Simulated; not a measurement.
**What a trial cell of SiP₂ relaxes into**

Method: DFT PBE, scalar-relativistic, plane waves, PAW. Cutoff 420 eV, Gaussian smearing, Γ-centred meshes. Cell and atoms relax first on a coarse mesh and then on a finer one. In between, the cell is made exact in the group found at 0.06 Å. In metals the finer mesh still leaves noise of several meV/atom or more. The steps can't lower the symmetry of their start. No spin polarisation.

The cell of SiP₂ is invented: 4-, 6-connected net, elements by coordination (P4/mbm, No. 127). The dimensions are guesses.

```yaml
crystal:
  lattice:
    - [5.87411, 0.00000, 0.00000]
    - [0.00000, 5.87411, 0.00000]
    - [0.00000, 0.00000, 2.15395]
  atoms:
    - { symbol: Si, position: [0.00000, 0.00000, 0.00000] }
    - { symbol: Si, position: [0.50000, 0.50000, 0.00000] }
    - { symbol: P, position: [0.17680, 0.32320, 0.00000] }
    - { symbol: P, position: [0.32320, 0.82320, 0.00000] }
    - { symbol: P, position: [0.82320, 0.67680, 0.00000] }
    - { symbol: P, position: [0.67680, 0.17680, 0.00000] }
```

Energies over the elements count from the elements' standard structures at the same level, with no fitted energy shifts. The references include black phosphorus.

Problem. What does it relax into?

Solution. The symmetry stays P4/mbm (No. 127). The volume per atom grows by 31.3 %, from 12.4 to 16.3 Å³. The shortest distance goes from 2.15 Å (P–P and Si–Si) to 2.21 Å (P–P). The energy falls by about 0.95 eV/atom (the start's value is from the coarse mesh). Conventional cell: a = 6.243 Å, c = 2.504 Å. Around Si lie 4 P at 2.47 Å and 2 Si at 2.50 Å; around P lie 1 P at 2.21 Å, 2 Si at 2.47 Å and 2 P at 2.50 Å.

```cif
data_structure
_symmetry_space_group_name_H-M 'P4/mbm'
_symmetry_Int_Tables_number 127
_cell_length_a 6.2429
_cell_length_b 6.2429
_cell_length_c 2.5041
_cell_angle_alpha 90.000
_cell_angle_beta 90.000
_cell_angle_gamma 90.000
_cell_volume 97.59
loop_
_atom_site_label
_atom_site_type_symbol
_atom_site_symmetry_multiplicity
_atom_site_Wyckoff_symbol
_atom_site_fract_x
_atom_site_fract_y
_atom_site_fract_z
_atom_site_occupancy
Si1 Si 2 a 0.00000 0.00000 0.00000 1
P1 P 4 g 0.12512 0.37488 0.00000 1
```

Problem. Give its energy and gap.

Solution.

* Formation energy: +0.06 eV/atom
* Gap on the 6×6×16 mesh of the 6-atom cell: 0 eV (a metal)

A positive value: parting into the elements would lower its energy.

The last run used Gaussian smearing of 0.10 eV. The reference form of P is held partly by dispersion forces, which this level lacks. Symmetry constrained the relaxation, so the result can be a saddle point.

Wall time of the runs with 6 atoms in the input, where recorded: PBE single point, 2.7 s; PBE cell relaxation (2 runs), 44 to 75 s each. They ran on one thread of Arm Neoverse V2. Launch command: `dft run input.yaml --threads 1 --pin off --max-ram 2048MiB --backend cpu --events-out ev --progress --plain --runs-dir out`. This isn't a like-for-like benchmark. The hosts were shared, and the program was a development build.
